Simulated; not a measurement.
# LaBi (P6_3/mmc, relaxed from a wurtzite start): a single-point run

Wanted: a converged single-point run for LaBi (P6_3/mmc, relaxed from a wurtzite start), and a check of what comes out. The structure is shown as the input types it.

Method: DFT PBE, scalar-relativistic, plane waves, PAW.

1 further run of the same task is left out (set aside as unsound or not needed). Runs told in other sessions of the task aren't counted.

## Step 1: The system as given

It takes space group P6_3/mmc (No. 194, hexagonal). Conventional cell: a = 5.656 Å, b = 5.656 Å, c = 6.590 Å, α = 90.00°, β = 90.00°, γ = 120.00°. La (site symmetry -6m2) is surrounded by 5 Bi at 3.27 to 3.30 Å. Around Bi (site symmetry -6m2) lie 5 La at 3.27 to 3.30 Å.

Structure file:

```cif
data_structure
_symmetry_space_group_name_H-M 'P6_3/mmc'
_symmetry_Int_Tables_number 194
_cell_length_a 5.6561
_cell_length_b 5.6561
_cell_length_c 6.5902
_cell_angle_alpha 90.000
_cell_angle_beta 90.000
_cell_angle_gamma 120.000
_cell_volume 182.59
loop_
_atom_site_label
_atom_site_type_symbol
_atom_site_symmetry_multiplicity
_atom_site_Wyckoff_symbol
_atom_site_fract_x
_atom_site_fract_y
_atom_site_fract_z
_atom_site_occupancy
La1 La 2 c 0.66667 0.33333 0.75000 1
Bi1 Bi 2 d 0.66667 0.33333 0.25000 1
```

## Step 2: The calculation

Input file input.yaml:

```yaml
crystal:
  lattice:
    - [5.656118100478, -2.886759123565e-11, 0.0]
    - [-2.828059050214, 4.898341961833, 0.0]
    - [0.0, 0.0, 6.5901852512]
  atoms:
    - { symbol: La, position: [0.6666666666667, 0.3333333333333, 0.0626] }
    - { symbol: La, position: [0.3333333333333, 0.6666666666667, 0.5626] }
    - { symbol: Bi, position: [0.6666666666667, 0.3333333333333, 0.5626] }
    - { symbol: Bi, position: [0.3333333333333, 0.6666666666667, 0.0626] }
basis:
  ecutwfc: 420
  ecutrho_ratio: 4
kpoints:
  mp_grid: { grid: [8, 8, 4] }
hamiltonian:
  xc: pbe
scf:
  occupations: { method: gaussian, width: 0.05 }
  max_iter: 100
output:
  forces: true
  stress: true
total_charge: -6
```

On the command line:

```bash
$ dft run input.yaml --threads 2 --pin off --max-ram 2662MiB --backend cpu --events-out ev --progress --plain --runs-dir out
```

Q: Will this input give a usable result? If not, why, and what should change?

This run ends as converged. Convergence says nothing about whether the input makes sense.

Look at the input: total_charge is -6. The typed charge changes the electron count, so this is no longer the system that was meant.

To check: delete total_charge (the default then holds).

Run times: of two timed runs behind this (inputs of 4 atoms), the shorter took 9.1 s of wall time and the longer 42 s, on 2 threads of Arm Neoverse V2. Among them: PBE single point, 42 s. The hosts were shared, so the times are rough. The program was a development build.
